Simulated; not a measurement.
# A series in volume per atom on SbAu

Plane-wave density functional theory, PAW datasets, Gaussian smearing 0.05 eV: one cell in which all forces lie under 0.002 eV/angstrom; stress (xx yy zz yz xz xy) and pressure positive in compression; site moments are of spin alone; formation energy from the elements run alike, uncorrected. The results are calculated, by an electronic-structure code.

Cell of the first row (space group F-43m, No. 216):
```
SbAu
1.0
      0.0000     3.0299     3.0299
      3.0299     0.0000     3.0299
      3.0299     3.0299     0.0000
Au Sb
1 1
Direct
  0.00000 0.00000 0.00000
  0.25000 0.25000 0.25000
```

Settings of every row: paw set soft_2; functional r2SCAN; spin treatment none; moment partition spheres; spin axis none; wave cutoff 500 eV; k mesh 10x10x10; SCF start atoms; lower state search light; symmetry use detected.

Atom first moment, atom hubbard u: 0 on all atoms.

Limits: formation energy without spin-orbit coupling on heavy elements; the cell comes from a prototype or a list of computed structures and needn't be the stable phase.

| row | volume per atom (Å³) | energy above relaxed cell (meV per atom) | pressure (GPa) | formation energy (eV per atom) |
| --- | --- | --- | --- | --- |
| 1 | 27.816 | 11.11 | 3.204 | 0.1669 |
| 2 | 28.396 | 2.66 | 1.505 | 0.1584 |
| 3 | 28.975 | 0 | 0.009 | 0.1558 |
| 4 | 29.549 | 2.31 | -1.253 | 0.1581 |
| 5 | 29.555 | 2.36 | -1.265 | 0.1581 |
| 6 | 29.964 | 6.61 | -2.080 | 0.1624 |
| 7 | 30.134 | ? | ? | ? |
| 8 | 31.003 | 26.29 | -3.878 | 0.1821 |

Question: what energy above relaxed cell and pressure should row 7 give?

Worked fit of energy above relaxed cell. Take u = (V_r/V)^(2/3) − 1 with V_r = 29.549 Å³ an atom, which is twice the finite (Eulerian) strain; such expansions in the strain, on which the Birch-Murnaghan equation of state is built, carry the rest volume and the bulk modulus. The shown rows have u = 0.04112, 0.02689, 0.01316, 0, -0.00014, -0.00925, -0.03152. Least squares give energy above relaxed cell = 2.282 − 350.88 × u + 13340.1 × u² + 9939 × u³ meV per atom; a parabola predicts inner rows, each left out in turn, worse (root mean square 0.13 against 0.058 meV per atom). The rows lie off it by 0.01, -0.03, 0.00, 0.03, 0.03, -0.05, 0.01 (root mean square 0.028 meV per atom). Its lowest point lies at u = 0.0130, or V = 28.98 Å³ an atom, and the curvature there gives the bulk modulus at fixed shape and fractions, B = (4/9)(1 + u)² E″(u)/V = 69.2 GPa. The withheld row has u = -0.01298, so the fit gives 2.282 − 350.88 × (-0.01298) + 13340.1 × (-0.01298)² + 9939 × (-0.01298)³ = 9.06 meV per atom.

The calculation gave 8.98 meV per atom. The fit lies 0.08 meV per atom (0.3 % of the column's range) above it; its largest miss of a shown row is 0.05 meV per atom.

Worked fit of pressure. Take u = (V_r/V)^(2/3) − 1 with V_r = 29.549 Å³ an atom, which is twice the finite (Eulerian) strain; such expansions in the strain, on which the Birch-Murnaghan equation of state is built, carry the rest volume and the bulk modulus. The shown rows have u = 0.04112, 0.02689, 0.01316, 0, -0.00014, -0.00925, -0.03152. Least squares give pressure = −1.2549 + 92.257 × u + 333.91 × u² + 1481 × u³ GPa; a parabola predicts inner rows, each left out in turn, worse (root mean square 0.021 against 0.013 GPa). The rows lie off it by -0.002, 0.009, -0.011, 0.002, 0.003, 0.001, -0.001 (root mean square 0.0056 GPa). The pressure vanishes at u = 0.0130, or V = 28.98 Å³ an atom, and there the bulk modulus at fixed shape and fractions is B = −V dP/dV = (2/3)(1 + u) dP/du = 68.7 GPa. The withheld row has u = -0.01298, so the fit gives −1.2549 + 92.257 × (-0.01298) + 333.91 × (-0.01298)² + 1481 × (-0.01298)³ = -2.399 GPa.

The calculation gave -2.407 GPa. The fit lies 0.008 GPa (0.11 % of the column's range) above it; its largest miss of a shown row is 0.011 GPa.

The other values of row 7: formation energy 0.1647 eV per atom.

Timing: 8 timed runs behind this (r2SCAN single point; inputs of 2 atoms) took 12 to 18 s of wall time each (median 12 s), on 2 threads of Arm Neoverse N1. Launch command: `dft run input.yaml --threads 2 --pin off --max-ram 2662MiB --backend cpu --events-out ev --progress --plain --runs-dir out`. The hosts were shared, and the program was a development build.
